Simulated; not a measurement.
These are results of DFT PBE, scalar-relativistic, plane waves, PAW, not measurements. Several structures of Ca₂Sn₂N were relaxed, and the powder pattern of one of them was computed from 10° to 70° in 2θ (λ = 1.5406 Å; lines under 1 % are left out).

Cu Kα1 powder pattern (kinematic, no thermal factors).
```
2θ (°)  relative intensity
 18.28                  19
 26.12                  25
 32.07                 100
 37.05                  20
 37.28                  39
 41.82                  10
 45.89                  11
 53.57                  26
 53.74                  13
 56.92                   1
 57.25                   4
 60.70                   5
 63.66                  13
 63.97                  26
 67.07                  13
```

Task: Which structure gives it?
A.

```
Ca Sn N
1.0
     1.81429    1.04748   10.40501
    -1.81429    1.04748   10.40501
     0.00000   -2.09496   10.40501
Ca Sn N
2 2 1
Direct
  0.70661 0.70661 0.70661
  0.29339 0.29339 0.29339
  0.86920 0.86920 0.86920
  0.13081 0.13081 0.13081
  0.00000 0.00000 0.00000
```

B.

```
Ca Sn N
1.0
     3.54816    0.00000    0.00000
    -1.77408    3.07280    0.00000
     0.00000    0.00000   21.91603
Ca Sn N
4 4 2
Direct
  0.66667 0.33333 0.94268
  0.33333 0.66667 0.05732
  0.66667 0.33333 0.55732
  0.33333 0.66667 0.44268
  0.33333 0.66667 0.68441
  0.33333 0.66667 0.81559
  0.66667 0.33333 0.18441
  0.66667 0.33333 0.31559
  0.00000 0.00000 0.00000
  0.00000 0.00000 0.50000
```

C.

```
Ca Sn N
1.0
     4.82061    0.00000    0.00000
     0.00000    4.82061    0.00000
     0.00000    0.00000    4.84917
Ca Sn N
2 2 1
Direct
  0.00000 0.50000 0.00000
  0.50000 0.00000 0.00000
  0.00000 0.00000 0.50000
  0.50000 0.50000 0.50000
  0.00000 0.00000 0.00000
```

Result: C. Its strongest line, at 2θ = 32.07°, has d = λ/(2 sin θ) = 2.789 Å and is the (1 1 1) reflection of the conventional P4/mmm cell with a = 4.821 Å, c = 4.849 Å. The others have their strongest lines at 34.9° (A); 29.3° (B).

The cells needn't be stable.
